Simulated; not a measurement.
# Tl2Zn: a first pass over candidate cells

These are results of an electronic-structure code, DFT PBE, scalar-relativistic, plane waves, PAW, not measurements. Each cell gets a short relaxation within its symmetry: 420 eV, a coarse mesh through Γ, smearing of 0.2 eV, at most 16 steps to 0.08 eV/Å and 0.8 GPa. No spin polarisation. Energies are free energies per atom, good to about 0.1 eV/atom between metallic cells, end volumes are rough, and groups of ends are read at 0.1 Å.

The candidates are structure types from databases with the species swapped and random cells on Wyckoff sites, with guessed sizes.

| # | made from | sites | V start (Å³/atom) |
| --- | --- | --- | --- |
| 1 | CaBr2 cell (Pnnm) | Zn 2a; Tl 4g | 28.6 |
| 2 | CdCl2 cell (R-3m) | Zn 3a; Tl 6c | 24.2 |
| 3 | LaMg2 cell (Fd-3m) | Zn 8a; Tl 16d | 34.4 |
| 4 | random sites (P4/mmm) | Zn 1a; Tl 1d, 1c | 27.2 |
| 5 | HoGa2 cell (P6/mmm) | Zn 1a; Tl 2d | 26.3 |
| 6 | random sites (I4mm) | Zn 2a; Tl 4b | 26.9 |
| 7 | PmCl2 cell (P4_2/mnm) | Zn 2a; Tl 4f | 35.2 |
| 8 | Ce2Mg cell (P-6m2) | Zn 2i; Tl 1f, 2g, 1a | 26.0 |
| 9 | random sites (P4mm) | Zn 1a, 1b; Tl 2c, 1b, 1a | 31.2 |
| 10 | Gd2Tl cell (P6_3/mmc) | Zn 2c; Tl 2d, 2a | 25.7 |
| 11 | random sites (P4/mmm) | Zn 2e; Tl 4n | 29.4 |
| 12 | random sites (I4/mmm) | Zn 2b; Tl 4d | 29.2 |
| 13 | random sites (P3m1) | Zn 1a; Tl 1c, 1c | 30.1 |
| 14 | random sites (I4/mmm) | Zn 2b; Tl 4c | 27.8 |
| 15 | Na2Te cell (Fm-3m) | Zn 4a; Tl 8c | 34.2 |
| 16 | Ga2Cu cell (P4/mmm) | Zn 1a; Tl 2h | 24.1 |
| 17 | random sites (P-6m2) | Zn 1a; Tl 1f, 1b | 31.3 |
| 18 | random sites (I-4m2) | Zn 2c; Tl 2a, 2d | 31.4 |
| 19 | random sites (I4/mmm) | Zn 2a; Tl 4c | 25.2 |
| 20 | random sites (Fm-3m) | Zn 4b; Tl 8c | 29.0 |
| 21 | random sites (P6/mmm) | Zn 1b; Tl 2d | 31.2 |
| 22 | random sites (P6/mmm) | Zn 1a; Tl 2e | 30.2 |
| 23 | random sites (Pmmn) | Zn 2b; Tl 4d | 30.4 |
| 24 | random sites (P6/mmm) | Zn 1b; Tl 2e | 32.3 |
| 25 | random sites (P6/mmm) | Zn 1a, 1b; Tl 4h | 28.3 |

Question: What does the screen give?

Answer: The lowest end has space group P4/nmm (No. 129) and 27.1 Å³/atom; only candidate 9 reaches it. The lowest start before relaxing, candidate 10, ends close behind. 10 other ends lie within 0.1 eV/atom of it, so the top isn't resolved yet.

```csv
#,E start (eV/atom),E end (eV/atom),end group,V end (Å³/atom),finished,same end as
9,0.22,0.00,P4/nmm,27.1,yes,-
23,0.58,0.01,Cmmm,28.4,yes,-
8,0.20,0.03,P-6m2,27.7,yes,-
10,0.06,0.04,P6_3/mmc,26.7,yes,-
13,0.42,0.05,P-6m2,27.5,stopped early,-
1,0.13,0.05,Pnnm,28.1,yes,-
16,0.11,0.06,P4/mmm,27.8,yes,-
2,0.33,0.07,R-3m,28.6,yes,-
6,0.18,0.07,I4/mmm,28.8,yes,-
15,0.12,0.07,Fm-3m,28.9,yes,-
20,0.07,0.07,Fm-3m,29.0,yes,15
12,0.08,0.07,I4/mmm,29.1,yes,6
7,0.18,0.09,P4_2/mnm,30.9,yes,-
25,0.39,0.11,P6/mmm,27.5,yes,-
21,0.27,0.13,P6/mmm,28.8,yes,-
22,0.35,0.13,P6/mmm,29.5,yes,-
24,0.17,0.14,P6/mmm,28.7,yes,22
5,0.67,0.14,P6/mmm,28.2,yes,25
18,0.18,0.18,F-43m,31.4,yes,-
19,0.93,0.22,I4/mmm,32.1,yes,-
14,0.30,0.23,I4/mmm,32.3,yes,19
4,0.72,0.23,P4/mmm,32.4,yes,-
11,0.96,0.29,P4/mmm,44.4,yes,-
3,0.32,0.32,Fd-3m,34.4,yes,-
17,0.71,0.40,P-6m2,44.1,yes,-
```

Energies count from the lowest end; groups are read at 0.1 Å. Cells stopped early, at the step cap or the time limit, are upper bounds. Ends are matched loosely, so a merged end can be a slightly distorted copy, and ends listed apart can be strained forms of one structure.

Spin–orbit coupling, which can matter for Tl, is left out. The runs shown took about 6.8 CPU minutes on Intel(R) Xeon(R) 6975P-C (Granite Rapids), a shared host. Some types were kept out of the candidates beforehand, so the set may lack a known form.
